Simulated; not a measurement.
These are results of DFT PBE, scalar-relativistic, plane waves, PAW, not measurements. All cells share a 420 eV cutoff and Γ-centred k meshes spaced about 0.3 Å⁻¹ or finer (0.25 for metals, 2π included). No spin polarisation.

This relaxed Zr₆GeRu cell comes from a structure search over trial cells.

```yaml
crystal:
  lattice:
    - [3.41740, 0.00000, 0.00000]
    - [0.00000, 3.41740, 0.00000]
    - [0.00000, 0.00000, 14.04936]
  atoms:
    - { symbol: Zr, position: [0.50000, 0.50000, 0.39382] }
    - { symbol: Zr, position: [0.50000, 0.50000, 0.60618] }
    - { symbol: Zr, position: [0.50000, 0.50000, 0.88839] }
    - { symbol: Zr, position: [0.00000, 0.00000, 0.74383] }
    - { symbol: Zr, position: [0.50000, 0.50000, 0.11161] }
    - { symbol: Zr, position: [0.00000, 0.00000, 0.25617] }
    - { symbol: Ge, position: [0.00000, 0.00000, 0.50000] }
    - { symbol: Ru, position: [0.00000, 0.00000, 0.00000] }
```

**Question.** Does it survive phonon and random-displacement tests?

**Answer.** As far as tested, yes. The phonons on a 2×2×1 q mesh of the computed 8-atom cell show no imaginary mode. (Phonon run: 10×10×4 k mesh, Gaussian smearing of 0.10 eV.) After random moves of the atoms it relaxes back. The optical modes at Γ run from 54 to 216 cm⁻¹, and the highest mode on the mesh lies at 252 cm⁻¹. Zr on its first site has 4 Ge at 2.84 Å, 5 Zr at 2.98–3.09 Å and 4 Zr at 3.42 Å; Zr on its second site has 4 Ru at 2.88 Å, 5 Zr at 3.14–3.16 Å and 4 Zr at 3.42 Å; around Ge lie 8 Zr at 2.84 Å, 4 Ge at 3.42 Å and 2 Zr at 3.43 Å; around Ru lie 8 Zr at 2.88 Å, 4 Ru at 3.42 Å and 2 Zr at 3.60 Å; 1 more site not described.

Phonons of metals hang on the k mesh and the smearing.

Wall time of the runs, where recorded: PBE cell relaxation (8 atoms), 3.7 min on one thread; PBE phonon run, 26 min on 3 threads. They ran on Intel Xeon at 2.7 GHz. Launch command of the longer: `dft run input.yaml --threads 3 --pin off --max-ram 7680MiB --backend cpu --events-out ev --progress --plain --runs-dir out`. Each time covers all that its run computed. The hosts were shared, and the program was a development build.
